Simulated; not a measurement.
An ordered 4-atom cell of Ga₂AsP on the zincblende lattice (P-4m2), relaxed with r2SCAN. The symmetry is P-4m2 (No. 115, tetragonal); a = 3.931 Å, c = 5.553 Å in the conventional setting, 21.46 Å³ an atom. Around P lie 4 Ga at 2.38 Å; around Ga lie 2 P at 2.38 Å and 2 As at 2.43 Å; around As lie 4 Ga at 2.43 Å.

The axes x, y and z are those of this cell:
```xyz
4
Lattice="3.9313 0.0000 0.0000 0.0000 3.9313 0.0000 0.0000 0.0000 5.5532" Properties=species:S:1:pos:R:3 pbc="T T T"
P     0.0000    0.0000    0.0000
Ga    0.0000    1.9657    4.2122
As    1.9657    1.9657    2.7766
Ga    1.9657    0.0000    1.3410
```

Unstrained: The PBE gap is direct at Γ: 1.082 eV. r2SCAN gives an indirect gap of 1.556 eV, from Γ to M; the least direct gap is 1.569 eV at Γ. Least and direct gap differ so little that the kind isn't settled. A second conduction valley, at Γ, lies only 13 meV higher, so their order isn't settled. The HSE06 gap is indirect, 1.908 eV (Γ to M), below the direct gap of 1.975 eV at Γ. Meshes: PBE 6×6×6, r2SCAN 6×6×6, HSE06 4×4×4. Strains are changes of length per length. After each strain the atoms were relaxed again with r2SCAN within the symmetry that the strain leaves, so tilts or polar shifts that break it weren't tested; points keep the names that they have in the unstrained zone. The calculation is spin-unpolarised, and the structure need not be a phase that has been made.

Q: Apply uniaxial +3.03 % along x, other directions held. How far does the gap move, against the unstrained cell?

A: PBE: the gap goes from 1.082 to 0.761 eV (-0.321 eV); with r2SCAN the top three valence levels at Γ, grouped 2+1 from the top over 27 meV, become 1+1+1 over 204 meV. r2SCAN: the gap goes from 1.556 to 1.230 eV (-0.326 eV); the edges move from Γ → M to Γ; least and direct gap lie within 0.04 eV, so its kind isn't settled. HSE06: the gap goes from 1.908 to 1.644 eV (-0.264 eV); it turns from indirect (Γ → M) to direct (Γ). The r2SCAN energy rises by 9.2 meV an atom.

Q: Estimate what biaxial -4.46 % in x and y, z held does to the gap.

A: PBE: the gap goes from 1.082 to 0.864 eV (-0.218 eV); it turns from direct (Γ) to indirect (Γ → M); with r2SCAN the top three valence levels at Γ, grouped 2+1 from the top over 27 meV, become 2+1 over 345 meV. r2SCAN: the gap goes from 1.556 to 1.118 eV (-0.438 eV). HSE06: the gap goes from 1.908 to 1.473 eV (-0.435 eV). The r2SCAN energy rises by 54.9 meV an atom.

Spin-orbit coupling is left out.

The meshes of the hybrids are coarse, so their gaps aren't converged to the digits shown.

The splittings at Γ are without spin-orbit coupling, which regroups them where it is of like size or larger.

Wall time of the runs with 4 atoms in the input: PBE single point (2 runs), 3.5 to 5.7 s each on 4 threads; r2SCAN single point (3 runs), 8.4 to 27 s each on 2 to 4 threads; PBE band structure, 21 s on 2 threads; PBE relaxation, 44 s on 2 threads; HSE06 single point (3 runs), 42 s to 2.6 min each on 2 to 4 threads; r2SCAN relaxation, 84 s on 2 threads. They ran on Arm Neoverse N1 (where recorded). Launch command of the longest: `dft run input.yaml --threads 2 --pin off --max-ram 2211MiB --backend cpu --events-out ev --progress --plain --runs-dir out`. Each time covers all that its run computed. Some hosts were shared, so the times are rough. The program was a development build.
